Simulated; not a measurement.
## KGdSe2 in the NaFeO2-type structure

Method: PBE+U (U_eff = 6 eV on Gd 4f), scalar-relativistic; collinear spin; PAW, 420 eV, Γ-centred 6×6×6 mesh, 0.05 eV Gaussian smearing. The datasets are the program's generated set soft_2.

```cif
data_structure
_symmetry_space_group_name_H-M 'P 1'
_symmetry_Int_Tables_number 1
_cell_length_a 8.0693
_cell_length_b 8.0693
_cell_length_c 8.0693
_cell_angle_alpha 30.631
_cell_angle_beta 30.631
_cell_angle_gamma 30.631
_cell_volume 120.93
loop_
_atom_site_label
_atom_site_type_symbol
_atom_site_fract_x
_atom_site_fract_y
_atom_site_fract_z
_atom_site_occupancy
K1 K 0.50000 0.50000 0.50000 1
Gd1 Gd 0.00000 0.00000 0.00000 1
Se1 Se 0.26430 0.26430 0.26430 1
Se2 Se 0.73570 0.73570 0.73570 1
```

The cell came from substitution into a structure type; no database entry of this phase was matched, which doesn't show that none exists.

The geometry is fixed. Moments are started on Gd in several ways. q is the propagation vector of an order in a doubled cell, in units of this cell's reciprocal vectors; doubled cells take an equivalent mesh or are counted from a ferromagnetic run in the same cell, unless said otherwise. Energies count from the first row, the state in which the cell was relaxed.

The starts:
- ferromagnetic
- no spin polarisation
- antiparallel, q = (0, 0, 1/2)
- antiparallel, q = (0, 1/2, 1/2)
- antiparallel, q = (1/2, 1/2, 1/2)

Problem. Which start ends lowest?

Solution. None is resolved: all magnetic starts end within 0.2 meV/atom of each other.

| start | largest typed moment (μB) | ΔE (meV/atom) | gap on the mesh (eV) | P (GPa) | final spin moments (μB) |
| --- | --- | --- | --- | --- | --- |
| ferromagnetic | 7.71* | 0.0 | 1.67 | 0.0 | Gd 7.01 |
| no spin polarisation | 0.00 | 2325.9 | metal | 1.4 | none |
| antiparallel, q = (0, 0, 1/2) | 7.00* | -0.2 | 1.92 | 0.0 | Gd 7.02, -7.02 |
| antiparallel, q = (0, 1/2, 1/2) | 7.00* | -0.2 | 1.92 | 0.0 | Gd 7.02, -7.02 |
| antiparallel, q = (1/2, 1/2, 1/2) | 7.00* | 0.0 | 1.82 | 0.0 | Gd 7.01, -7.01 |

A star marks runs that didn't start from the typed moments alone: they went on from the state of an earlier run.

The atoms aren't at rest in: no spin polarisation (forces up to 0.33 eV/Å), so relaxing would lower that row.

The row without spin polarisation prices the pairing of the open shell's electrons, in one of several fillings that the shell can take under U, not a magnetic ordering energy.

Only orders that fit these small cells were tried, so the real crystal's order may be another.

Hund's first rule gives Gd³⁺ with 7 f electrons 7 unpaired spins, a spin moment of 7 μB; the run has 7.01 μB on Gd (atomic spheres) and 7.04 f electrons on orthogonalised orbitals. The moment is close to the ion's, so in this run the shell is localised and nearly fully polarised.

No spin–orbit coupling, a notable omission for heavy elements. Site moments are of spin, integrated over atomic spheres.

Cost: 7 of the runs behind this (inputs of 4 to 8 atoms) took 8.3 to 61 s of wall time each (median 21 s), on 2 threads of Arm Neoverse V2. Among them: PBE+U fixed-volume relaxation (4 atoms), 20 s; PBE+U single point (5 runs, 4 to 8 atoms), 8.3 to 61 s each. Launch command: `dft run input.yaml --threads 2 --pin off --max-ram 2662MiB --backend cpu --events-out ev --progress --plain --runs-dir out`. This isn't a like-for-like benchmark. The hosts were shared, so the times are rough. The program was a development build.
